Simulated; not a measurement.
## PrO2, relaxation

Run with:

```bash
dft run input.yaml --threads 1 --pin off --max-ram 2560MiB --backend cpu --events-out ev --progress --plain --runs-dir out
```

Input:

```yaml
crystal:
  lattice:
    - [2.71314513, 2.71314513, 0.0]
    - [-2.71314513, 2.71314513, 0.0]
    - [0.0, 0.0, 5.42629027]
  atoms:
    - { symbol: Pr, position: [0.0, 0.0, 0.0], spin: 1.2 }
    - { symbol: Pr, position: [0.5, 0.5, 0.5], spin: 1.2 }
    - { symbol: O, position: [0.5, 0.0, 0.25] }
    - { symbol: O, position: [0.0, 0.5, 0.75] }
    - { symbol: O, position: [0.5, 0.0, 0.75] }
    - { symbol: O, position: [0.0, 0.5, 0.25] }
kpoints:
  mp_grid: { grid: [5, 5, 4], shift: [0, 0, 0] }
magnetization:
  spin_polarized: true
scf:
  occupations: { method: fermi_dirac, width: 0.0111 }
  max_iter: 75
hamiltonian:
  pseudopotentials: { kind: paw }
  xc: r2scan
basis:
  ecutwfc: 500
output:
  forces: true
  stress: true
  eigenvalues: true
relax:
  max_steps: 2
  cell: {}
```

Origin of the cell: a known structure type with other elements, at an estimated volume, so it need not be a known compound.

Output (shortened):

```
SCF iter   1: F=—  HF=-16179.479034 eV  Δρ=5.38e-2  dr2=1.61e0  dr2_τ=6.77e-2  dr2_m=1.10e0  M=2.000 μB ∫|m|=3.066 μB
SCF iter   2: F=—  HF=-16180.073221 eV  Δρ=2.83e-2  dr2=1.05e0  dr2_τ=1.57e-2  dr2_m=1.66e-1  M=2.000 μB ∫|m|=3.197 μB  defer=209  κ⁻¹=1.0e0(r=1)
SCF iter   3: F=—  HF=-16180.728848 eV  Δρ=1.46e-2  dr2=5.32e-1  dr2_τ=4.82e-3  dr2_m=7.02e-3  M=2.000 μB ∫|m|=3.338 μB  defer=209  κ⁻¹=9.1e-2(r=2)
SCF iter   4: F=—  HF=-16181.165995 eV  Δρ=8.36e-3  dr2=2.06e-1  dr2_τ=1.06e-3  dr2_m=3.23e-3  M=2.000 μB ∫|m|=3.356 μB  defer=209  κ⁻¹=3.8e-2(r=3)
[… 34 lines left out …]
SCF iter  39: F=—  HF=-16181.492819 eV  Δρ=2.16e-5  dr2=6.39e-7  dr2_τ=3.67e-9  dr2_m=8.23e-9  M=2.000 μB ∫|m|=3.436 μB  defer=293  κ⁻¹=3.7e-5(r=7)
SCF iter  40: F=—  HF=-16181.492820 eV  Δρ=9.74e-6  dr2=9.40e-8  dr2_τ=1.24e-9  dr2_m=1.55e-9  M=2.000 μB ∫|m|=3.436 μB  defer=293  κ⁻¹=7.2e-6(r=8)
SCF iter  41: F=—  HF=-16181.492820 eV  Δρ=4.96e-6  dr2=2.50e-8  dr2_τ=5.24e-10  dr2_m=7.47e-10  M=2.000 μB ∫|m|=3.436 μB  defer=293  κ⁻¹=7.0e-6(r=8)
SCF iter  42: F=-16181.492820 eV  HF=-16181.492820 eV  Δρ=1.54e-6  dr2=3.27e-9  dr2_τ=7.66e-11  dr2_m=1.97e-10  M=2.000 μB ∫|m|=3.436 μB
relax step   1: F+E_penalty+E_count = -16181.492820 eV  Δ(F+E_penalty+E_count) = +0.000e0 eV  max|allowed force component| = 1.156e-17 eV/Å  Δτ_max = 0.0000 Å  P = -1.220 GPa  Ω = 79.888 Å³ […]
relax step   2: F+E_penalty+E_count = -16181.492383 eV  Δ(F+E_penalty+E_count) = +4.373e-4 eV  max|allowed force component| = 3.238e-17 eV/Å  Δτ_max = 0.0000 Å  P = +0.862 GPa  Ω = 78.962 Å³ […]
Error: variable-cell relaxation did not converge after 2 steps: max|allowed force component| = 1.16e-17 eV/Å (threshold 1.0e-2), largest principal stress residual = 1.51e0 GPa on the free part of the cell (threshold 5.0e-2). […]
SCF 2 converged in 15 iterations: F = -16181.492383 eV  dr2 = 6.05e-12
Step failed. What follows is not a result of the run: it is the report of the last solve that finished, which converged after 15 SCF iterations.
Magnetization: 2.0000 μB (26.0000 up, 24.0000 down)
Absolute magnetization: 3.3925 μB (∫|ρ↑−ρ↓|, with the PAW one-centre terms)
Spin contamination: 0.2356 ħ² per cell (⟨S²⟩ above its minimum at these occupations)
Per-site moments (μB) at R_I (Å): [(1.254744, 0.965501), (1.254744, 0.965501), (-0.170888, 0.965501), (-0.170888, 0.965501), (-0.170888, 0.965501), (-0.170888, 0.965501)]
Free energy (F): -16181.492383 eV
Harris-Foulkes:  -16181.492383 eV  (|F-HF|=1.46e-11)
[… 25 lines left out …]
  atom   4  O     -0.000000     0.000000    -0.000000
  atom   5  O      0.000000     0.000000     0.000000
  atom   6  O      0.000000     0.000000     0.000000
  max |Σ_I F_I| component: 3.47e-17 eV/Å
--- Stress (GPa, compression-positive) ---
        1.451374       0.000000       0.000000
       -0.000000       1.451374       0.000000
        0.000000       0.000000      -0.562779
  P = ⅓ Tr σ = 0.7800 GPa (7.800 kbar)
End of that report.
this run last wrote the structure of step 1 to <dir>
```

Task: What went wrong?

Result: It holds too few relaxation steps: `relax.max_steps` typed as 2. No converged result was reached.

It ran for 100 s on 1 thread of Arm Neoverse V2, with other jobs on the host, peak memory 0.61 GiB, from the program's own first density.
